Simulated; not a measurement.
The elements of this relaxed trial crystal are hidden behind letters.

```
lattice vectors (Å)
   3.5128    0.0000    0.0000
  -1.7564    3.0422    0.0000
   0.0000    0.0000    8.3961
fractional positions
X 0.0000 0.0000 0.0000
Z 0.6667 0.3333 0.3437
Z 0.3333 0.6667 0.6563
Q 0.3333 0.6667 0.4203
Q 0.0000 0.0000 0.7339
Q 0.6667 0.3333 0.0921
Q 0.6667 0.3333 0.5797
Q 0.3333 0.6667 0.9079
Q 0.0000 0.0000 0.2661
```

Level of theory: DFT PBE, scalar-relativistic, plane waves, PAW. Settings of the last relaxation (9-atom cell): 420 eV, 12×12×4 k points, Gaussian smearing of 0.02 eV, no spin polarisation.

- Space group: P-3m1 (No. 164)
- Conventional cell: a = 3.513 Å, c = 8.396 Å
- Volume per atom: 9.97 Å³
- Density: 6.85 g/cm³
- Energy over the elements: −2.937 eV/atom
- Gap on the 12×12×4 mesh of the 9-atom cell: 1.53 eV

Energies are uncorrected and count from the elements' standard states at the same level.

Q: X is a d-block element of period 6, Z is a d-block element of period 4 and Q is a p-block element of period 2. Which elements are they?

A: X = Hf, Z = Ti, Q = O, so the formula is HfTi2O6. Density times volume gives a mean mass of 6.85 × 9.97/1.6605 = 41.1 u per atom, and this set has 41.1 u. Hf is surrounded by 8 O at 2.17–2.23 Å, 6 Hf at 3.51 Å and 6 Ti at 3.53 Å; Ti has 1 O at 1.98 Å, 7 O at 2.11–2.13 Å, 9 Ti at 3.32–3.51 Å and 3 Hf at 3.53 Å; O on its first site has 1 Ti at 1.98 Å, 3 Ti at 2.13 Å and 6 O at 2.41–2.43 Å; 2 more sites not described. Other sets within the hints have nearly the same mass, so mass alone doesn't settle it; this one was computed.

These runs have no spin–orbit coupling, which can matter for Hf. Kohn–Sham gaps at this level usually fall short of measured ones. Symmetry constrained the relaxation, so the result can be a saddle point.

Wall times with 9 atoms in the input, where recorded: PBE single point, 65 s; PBE cell relaxation (2 runs), 1.9 to 5.6 min each. They ran on one thread of Intel Xeon at 2.5 GHz (Skylake/Cascade Lake). Launch command: `dft run input.yaml --threads 1 --pin off --max-ram 2560MiB --backend cpu --events-out ev --progress --plain --runs-dir out`. Each time covers all that its run computed. The hosts were shared, so the times are rough. The program was a development build.
